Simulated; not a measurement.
Wurtzite LiBr (r2SCAN geometry), in the program:

```xyz
4
Lattice="4.1577 0.0000 0.0000 -2.0789 3.6007 0.0000 0.0000 0.0000 6.6867" Properties=species:S:1:pos:R:3 pbc="T T T"
Li    0.0000    2.4005   -0.0152
Li    2.0789    1.2002    3.3282
Br    0.0000    2.4005    2.5227
Br    2.0789    1.2002    5.8660
```

G0W0@PBE with 376 empty bands, a screening cutoff of 140 eV and a 6×6×2 mesh (PAW, contour deformation) gives 7.435 eV over the mesh points, from a PBE gap of 4.975 eV; it sums over 386 bands with 379 plane waves in the screening and a wave cutoff of 420 eV. G0W0 values are finite-basis, finite-mesh values. (Calculated; spin-unpolarised; the phase may be known or hypothetical.)

(1) Another run gave a Kohn-Sham gap of 4.975 eV and a G0W0 gap of 7.385 eV, summing over 386 bands with 379 plane waves in the screening and a wave cutoff of 420 eV. What was changed?

(2) Another run gave a Kohn-Sham gap of 4.602 eV and a G0W0 gap of 7.237 eV, summing over 386 bands with 379 plane waves in the screening and a wave cutoff of 420 eV. What was changed?

Results:

(1) Frequency model Godby-Needs pole. Only the quasiparticle gap differs.

(2) Starting point LDA. The Kohn-Sham gap has moved while bands and screening basis stay.

Spin-orbit coupling is left out.

Timing: 3 timed runs behind this (inputs of 4 atoms) needed 3.6 to 5.2 min of wall time each, on 2 threads of Intel Xeon Platinum 8488C (Sapphire Rapids). Launch command: `dft run input.yaml --threads 2 --pin off --max-ram 3686MiB --backend cpu --events-out ev --progress --plain --runs-dir out`. The hosts were shared, so the times are rough. The program was a development build.
